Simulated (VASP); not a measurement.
**CuCl in VASP: one cell, several levels of theory**

Aim: gap, levels, forces and stress of CuCl built on the zincblende prototype at fixed geometry. Runs: PBE, r2SCAN. The results are then set beside those of the unnamed code for the same cell.

Program: VASP 6.6.1. PAW datasets, plane waves. The values are computed, spin-unpolarised, and not measurements.

**Experimental background.**

A printed reference work, data compilation reports, for a bulk crystal of CuCl at 4.2 K: band gap 3.399 eV (direct).

The runs below are set against these values where they give the same quantity.

**1. The structure to begin with**

The cell comes from an earlier relaxation with r2SCAN in another program.

The symmetry is F-43m (No. 216, cubic); conventional cell a = 5.358 Å, 19.22 Å³ an atom. Near Cu stand 4 Cl at 2.32 Å; near Cl stand 4 Cu at 2.32 Å.

As a file:

```xyz
2
Lattice="0.0000 2.6788 2.6788 2.6788 0.0000 2.6788 2.6788 2.6788 0.0000" Properties=species:S:1:pos:R:3 pbc="T T T"
Cu    0.0000    0.0000    0.0000
Cl    1.3394    1.3394    1.3394
```

**2. PBE at this geometry**

INCAR

```
ENCUT = 520.000000
SIGMA = 0.020000
EDIFF = 1.00e-07
GGA = PE
PREC = Accurate
IBRION = -1
ISIF = 2
ISMEAR = -1
NBANDS = 16
NELM = 120
NSW = 0
LASPH = .TRUE.
LCHARG = .TRUE.
LELF = .TRUE.
LWAVE = .FALSE.
LREAL = .FALSE.
```

KPOINTS

```
KPOINTS created by Atomic Simulation Environment
0
Gamma
8 8 8
0 0 0
```

KPOINTS_OPT

```
special points
6
Reciprocal
0.0000000000 0.0000000000 0.0000000000 1
-0.5000000000 -0.5000000000 0.0000000000 1
-0.3750000000 -0.3750000000 0.2500000000 1
-0.3750000000 0.0000000000 0.3750000000 1
0.0000000000 0.0000000000 0.5000000000 1
-0.5000000000 -0.2500000000 0.2500000000 1
```

POSCAR

```
Cu Cl
 1.0000000000000000
    -0.0000000000000000    2.6787561796253239    2.6787561796253239
     2.6787561796253239   -0.0000000000000000    2.6787561796253239
     2.6787561796253239    2.6787561796253239   -0.0000000000000000
 Cu  Cl
   1   1
Cartesian
 -0.0000000000000000  0.0000000000000000 -0.0000000000000000
  1.3393780898126619  1.3393780898126619  1.3393780898126619
```

The run uses the recommended PBE PAW datasets (18 valence electrons a neutral cell).

Command:

```console
> mpirun -np 1 vasp_std
```

Printed to the terminal (iteration lines stand in OSZICAR):

```text
POSCAR found type information on POSCAR CuCl
 POSCAR found :  2 types and       2 ions
 LDA part: xc-table for (Slater+PW92), standard interpolation
 POSCAR, INCAR and KPOINTS ok, starting setup
 FFT: planning ... GRIDC
 FFT: planning ... GRID_SOFT
 FFT: planning ... GRID
 WAVECAR not read
 entering main loop
 Start KPOINTS_OPT (optional k-point list driver)
k-point batch [1-6\6]
```

OSZICAR:

```text
N       E                     dE             d eps       ncg     rms          rms(c)
DAV:   1     0.114658527657E+03    0.11466E+03   -0.83548E+03   952   0.136E+03
DAV:   2     0.264202461280E+01   -0.11202E+03   -0.10114E+03  1024   0.265E+02
DAV:   3    -0.633427007556E+01   -0.89763E+01   -0.88602E+01  1192   0.785E+01
DAV:   4    -0.654444733560E+01   -0.21018E+00   -0.21003E+00  1160   0.114E+01
DAV:   5    -0.655233741340E+01   -0.78901E-02   -0.78895E-02  1288   0.243E+00    0.549E+00
DAV:   6    -0.641723649939E+01    0.13510E+00   -0.14739E+00  1112   0.332E+01    0.327E+00
DAV:   7    -0.633446718834E+01    0.82769E-01   -0.46810E-01  1000   0.183E+01    0.195E+00
DAV:   8    -0.633256505781E+01    0.19021E-02   -0.14425E-02  1472   0.121E+00    0.690E-01
DAV:   9    -0.633236861990E+01    0.19644E-03   -0.31257E-03  1224   0.150E+00    0.657E-02
DAV:  10    -0.633241411280E+01   -0.45493E-04   -0.45216E-04  1488   0.401E-01    0.375E-02
DAV:  11    -0.633246557815E+01   -0.51465E-04   -0.95435E-05  1232   0.125E-01    0.195E-02
DAV:  12    -0.633246379671E+01    0.17814E-05   -0.50965E-06  1448   0.307E-02    0.100E-02
DAV:  13    -0.633246390181E+01   -0.10510E-06   -0.21327E-06  1416   0.231E-02    0.372E-03
DAV:  14    -0.633246395787E+01   -0.56059E-07   -0.13731E-07   944   0.735E-03
   1 F= -.63324640E+01 E0= -.63324640E+01  d E =-.133838E-08
       N       E                     dE             ncg
DAV:   1     0.958949207922E+03   -0.23993E+04      192
DAV:   2     0.332643794374E+03   -0.62631E+03      216
DAV:   3     0.287521425142E+03   -0.45122E+02      248
DAV:   4     0.286398408661E+03   -0.11230E+01      240
DAV:   5     0.286361539640E+03   -0.36869E-01      264
DAV:   6     0.286360121795E+03   -0.14178E-02      240
DAV:   7     0.286360046382E+03   -0.75413E-04      296
DAV:   8     0.286360046238E+03   -0.14341E-06      200
DAV:   9     0.286360046237E+03   -0.16902E-08      184
```

The lines after F= are the extra pass for the points of KPOINTS_OPT, at fixed density; their E is not a total energy.

OUTCAR, selected sections:

```text
k-points           NKPTS =     29   k-points in BZ     NKDIM =     29   number of bands    NBANDS=     16

   NELECT =      18.0000    total number of electrons

   dimension x,y,z NGX =    28 NGY =   28 NGZ =   28
   dimension x,y,z NGXF=    56 NGYF=   56 NGZF=   56

  energy-cutoff  :      520.00
  volume of cell :       38.44
      direct lattice vectors                 reciprocal lattice vectors
     0.000000000  2.678756180  2.678756180    -0.186653792  0.186653792  0.186653792
     2.678756180  0.000000000  2.678756180     0.186653792 -0.186653792  0.186653792
     2.678756180  2.678756180  0.000000000     0.186653792  0.186653792 -0.186653792

 k-points in reciprocal lattice and weights: KPOINTS created by Atomic Simulation Env
   0.00000000  0.00000000  0.00000000       0.002
   0.12500000  0.00000000  0.00000000       0.016
   0.25000000  0.00000000  0.00000000       0.016
   0.37500000  0.00000000  0.00000000       0.016
   0.50000000  0.00000000  0.00000000       0.008
   0.12500000  0.12500000  0.00000000       0.012
   0.25000000  0.12500000  0.00000000       0.047
   0.37500000  0.12500000  0.00000000       0.047
[... 21 more k-points ...]

 E-fermi :   4.5051

 k-point     1 :       0.0000    0.0000    0.0000
  band No.  band energies     occupation
      1     -13.0048      2.00000
      2      -0.8809      2.00000
      3      -0.8809      2.00000
      4      -0.8809      2.00000
      5       2.6110      2.00000
      6       2.6110      2.00000
      7       4.1919      2.00000
      8       4.1919      2.00000
      9       4.1919      2.00000
     10       4.7946      0.00000
     11      10.9388      0.00000
     12      10.9388      0.00000
     13      10.9388      0.00000
     14      15.9804      0.00000
     15      15.9804      0.00000
     16      17.1035      0.00000

 k-point     2 :       0.1250    0.0000    0.0000
  band No.  band energies     occupation
      1     -12.9390      2.00000
      2      -1.1878      2.00000
      3      -0.8755      2.00000
      4      -0.8755      2.00000
      5       2.6015      2.00000
      6       2.6015      2.00000
      7       3.8049      2.00000
      8       4.1143      2.00000
      9       4.1143      2.00000
     10       5.4684      0.00000
     11      10.5980      0.00000
     12      11.1469      0.00000
     13      11.1469      0.00000
     14      15.4314      0.00000
     15      15.4314      0.00000
     16      17.5047      0.00000

 k-point     3 :       0.2500    0.0000    0.0000
  band No.  band energies     occupation
      1     -12.7735      2.00000
      2      -1.8349      2.00000
      3      -0.8654      2.00000
      4      -0.8654      2.00000
      5       2.6019      2.00000
      6       2.6019      2.00000
      7       3.3042      2.00000
      8       3.9197      2.00000
      9       3.9197      2.00000
     10       6.4778      0.00000
     11      10.2921      0.00000
     12      11.4598      0.00000
     13      11.4598      0.00000
     14      15.2053      0.00000
     15      15.2053      0.00000
     16      16.6204      0.00000

 k-point     4 :       0.3750    0.0000    0.0000
  band No.  band energies     occupation
      1     -12.5978      2.00000
      2      -2.4028      2.00000
      3      -0.8592      2.00000
      4      -0.8592      2.00000
      5       2.6472      2.00000
      6       2.6472      2.00000
      7       2.9006      2.00000
      8       3.6998      2.00000
      9       3.6998      2.00000
     10       7.0414      0.00000
     11      10.7051      0.00000
     12      11.4506      0.00000
     13      11.4506      0.00000
     14      16.1778      0.00000
     15      16.1778      0.00000
     16      16.1870      0.00000

 k-point     5 :       0.5000    0.0000    0.0000
  band No.  band energies     occupation
      1     -12.5216      2.00000
      2      -2.6238      2.00000
      3      -0.8579      2.00000
      4      -0.8579      2.00000
      5       2.6866      2.00000
      6       2.6866      2.00000
      7       2.7446      2.00000
      8       3.5929      2.00000
      9       3.5929      2.00000
     10       7.1481      0.00000
     11      11.1188      0.00000
     12      11.3775      0.00000
     13      11.3775      0.00000
     14      16.2767      0.00000
     15      17.3378      0.00000
     16      17.3378      0.00000

 k-point     6 :       0.1250    0.1250    0.0000
  band No.  band energies     occupation
      1     -12.9172      2.00000
      2      -1.2255      2.00000
      3      -0.9004      2.00000
      4      -0.9004      2.00000
      5       2.5519      2.00000
      6       2.6398      2.00000
      7       3.8764      2.00000
      8       3.9889      2.00000
      9       3.9889      2.00000
     10       5.6948      0.00000
     11      10.2634      0.00000
     12      11.3633      0.00000
     13      11.3633      0.00000
     14      14.3806      0.00000
     15      16.1156      0.00000
     16      18.3671      0.00000

 k-point     7 :       0.2500    0.1250    0.0000
  band No.  band energies     occupation
      1     -12.7849      2.00000
      2      -1.6935      2.00000
      3      -0.9160      2.00000
      4      -0.9098      2.00000
      5       2.5130      2.00000
      6       2.6635      2.00000
      7       3.4596      2.00000
      8       3.7761      2.00000
      9       3.8781      2.00000
     10       6.5939      0.00000
     11       9.8786      0.00000
     12      11.5345      0.00000
     13      11.7971      0.00000
     14      13.9116      0.00000
     15      16.0608      0.00000
     16      18.1361      0.00000

 k-point     8 :       0.3750    0.1250    0.0000
  band No.  band energies     occupation
      1     -12.6115      2.00000
      2      -2.2138      2.00000
      3      -0.9721      2.00000
      4      -0.9015      2.00000
      5       2.5406      2.00000
      6       2.6944      2.00000
      7       2.9910      2.00000
      8       3.5756      2.00000
      9       3.6861      2.00000
     10       7.3915      0.00000
     11      10.0760      0.00000
     12      11.2754      0.00000
     13      11.9099      0.00000
     14      14.8322      0.00000
     15      16.6891      0.00000
     16      17.4559      0.00000

 k-point     9 :       0.5000    0.1250    0.0000
  band No.  band energies     occupation
      1     -12.5002      2.00000
      2      -2.5026      2.00000
      3      -1.0464      2.00000
      4      -0.8790      2.00000
      5       2.5964      2.00000
      6       2.6935      2.00000
      7       2.7657      2.00000
      8       3.4835      2.00000
      9       3.5103      2.00000
     10       7.6544      0.00000
     11      10.3507      0.00000
     12      11.5434      0.00000
     13      11.7603      0.00000
     14      16.0064      0.00000
     15      17.3597      0.00000
     16      17.5695      0.00000

 k-point    10 :      -0.3750    0.1250    0.0000
  band No.  band energies     occupation
      1     -12.5255      2.00000
      2      -2.4301      2.00000
      3      -1.0803      2.00000
      4      -0.8517      2.00000
      5       2.6160      2.00000
      6       2.6500      2.00000
      7       2.8285      2.00000
      8       3.4080      2.00000
      9       3.6534      2.00000
     10       7.6382      0.00000
     11      10.4580      0.00000
     12      11.3066      0.00000
     13      11.6974      0.00000
     14      15.8477      0.00000
     15      16.9365      0.00000
     16      17.6381      0.00000

 k-point    11 :      -0.2500    0.1250    0.0000
  band No.  band energies     occupation
      1     -12.6698      2.00000
      2      -2.0386      2.00000
      3      -1.0447      2.00000
      4      -0.8372      2.00000
      5       2.5500      2.00000
      6       2.6676      2.00000
      7       3.1336      2.00000
      8       3.5200      2.00000
      9       3.8910      2.00000
     10       7.2096      0.00000
     11      10.2648      0.00000
     12      11.1031      0.00000
     13      11.6825      0.00000
     14      14.5691      0.00000
     15      16.3835      0.00000
     16      17.6479      0.00000

 k-point    12 :      -0.1250    0.1250    0.0000
  band No.  band energies     occupation
      1     -12.8398      2.00000
      2      -1.5295      2.00000
      3      -0.9551      2.00000
      4      -0.8479      2.00000
      5       2.5547      2.00000
      6       2.6334      2.00000
      7       3.5816      2.00000
      8       3.7679      2.00000
      9       4.0772      2.00000
     10       6.2323      0.00000
     11      10.2712      0.00000
     12      11.3371      0.00000
     13      11.3843      0.00000
     14      14.5393      0.00000
     15      15.5726      0.00000
     16      18.3862      0.00000

[... the tables of k-points 13 to 29 left out ...]

  Total        0.5086173      0.5086173      0.5086173      0.0000000      0.0000000     -0.0000000
  in kB       21.1968922     21.1968922     21.1968922      0.0000000      0.0000000     -0.0000000
  external PRESSURE =      21.1968922 kB  Pullay stress =       0.0000000 kB

 POSITION                                       TOTAL-FORCE (eV/Angst)
 -----------------------------------------------------------------------------------
      0.00000      0.00000      0.00000         0.000000      0.000000      0.000000
      1.33938      1.33938      1.33938        -0.000000     -0.000000     -0.000000
 -----------------------------------------------------------------------------------
    total drift:                               -0.000001     -0.000001     -0.000001

  FREE ENERGIE OF THE ION-ELECTRON SYSTEM (eV)
  ---------------------------------------------------
  free  energy   TOTEN  =        -6.3324639579 eV

  energy  without entropy=       -6.3324639565  energy(sigma->0) =       -6.33246396
```

Hardware: 1 MPI rank of Intel Xeon Platinum 8488C, shared host.

The levels at the points of KPOINTS_OPT are read from vasprun.xml.

Levels at the named points, in eV from the top of band v (v: the last filled band by count, c: the next):

```tsv
point	v−1	v	c	c+1
Γ	0.00	0.00	0.60	6.75
X	-1.17	-1.17	3.42	4.54
U	-1.09	-0.94	4.23	5.23
K	-1.09	-0.94	4.23	5.23
L	-0.60	-0.60	2.96	6.93
W	-1.18	-0.84	5.08	5.38
```

Gap with PBE: 0.60 eV, direct (Γ). The pressure is 2.12 GPa; the forces vanish within 0.01 eV/Å.

Axes a, b and c in the maps are those of this run's conventional cell (a, b, c = 5.358, 5.358, 5.358 Å).

Density in a lattice plane of the grid's cell (edges 5.36 and 5.36 Å, at 0.000 of the third edge), which holds Cu.

Ten even steps from ' ' (0.01 e/Å³) to '@' (17.95 e/Å³):
```
##++::                                      ::++
::..                                          ..
                                                
                                                
                                                
                                                
                                                
                      ..::..                    
                    ::++##++::                  
                  ..--##@@##--..                
                    ::++##++::                  
                      ..::..                    
                                                
                                                
                                                
                                                
                                                
::..                                          ..
##++::                                      ::++
@@##--..                                  ..--##
```
Columns run along the first of these edges and rows up along the second, over one cell in 24 and 20 even steps from the bottom left corner. Atoms in the plane (fractional): Cu at (0.00, 0.00), Cu at (0.50, 0.50).

ELF in the same plane.

Ten even steps from '0' (0.00) to '9' (0.43):
```
001232211000000011223210
112333332100000123333321
333334554310001345543333
333357886421112468875333
223468986432223468986432
112468875333333357886421
001345543333333334554310
000123333321112333332100
000011223210001232211000
000001223200000232210000
000011223210001232211000
000123333321112333332100
001345543333333334554310
112468875333333357886421
223468986432223468986432
333357886421112468875333
333334554310001345543333
112333332100000123333321
001232211000000011223210
000232210000000001223200
```
Columns run along the first of these edges and rows up along the second, over one cell in 24 and 20 even steps from the bottom left corner. Atoms in the plane (fractional): Cu at (0.00, 0.00), Cu at (0.50, 0.50).

Both are smooth fields of the valence electrons: close to the nuclei they are not physical.

The highest ELF values outside the cores: 0.88 in the shell around Cl, 0.7 Å from Cl.

[end of part 1 of 2]

Wall-clock times with 2 atoms in the input: PBE single point, 14 s; r2SCAN single point, 61 s. They ran on one MPI rank of Intel Xeon Platinum 8488C. Each time covers all that its run computed. The machines were shared, so the times are rough.
